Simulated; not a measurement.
A decomposition energy, worked out: YAl5N6

The calculation used an electronic-structure code, DFT PBE, scalar-relativistic, plane waves, PAW. All cells share a 420 eV cutoff and Γ-centred k meshes spaced at most about 0.3 Å⁻¹ (2π included). No spin polarisation.

Energies over the elements count from the elements' standard structures at the same level (N₂ as a molecule), with no fitted energy shifts.

These are static total energies at zero pressure.

A trial structure of YAl5N6 (reached from: Y and Al ordered on wurtzite sites; relaxed: space group P31m (No. 157), a = 5.635 Å, c = 5.099 Å) has a formation energy of -1.339 eV/atom. At its composition the lowest mixture among the elements and 11 reference phases computed alike (others may be missing) consists of these:

| phase | source | ΔE_f (eV/atom) |
| --- | --- | --- |
| AlN (P6_3mc) | COD | -1.368 |
| YN (Fm-3m) | textbook type | -1.699 |

Q: Write the balanced decomposition and find its energy per atom, per formula unit and per mole of formula units.

A: Balancing Y, Al and N gives YAl5N6 → 5 AlN + YN. The left side holds 12 atoms, and the products take 10/12 (AlN) and 2/12 (YN) of them. The mixture therefore lies at 10/12 × (-1.368) + 2/12 × (-1.699) = -1.423 eV/atom. The reaction energy is -1.423 − (-1.339) = -0.084 eV/atom. Times 12 atoms that is -1.008 eV per YAl5N6, and times 96.485 it is -97 kJ per mole of YAl5N6. Decomposition is downhill, so the trial structure is unstable against this mixture.
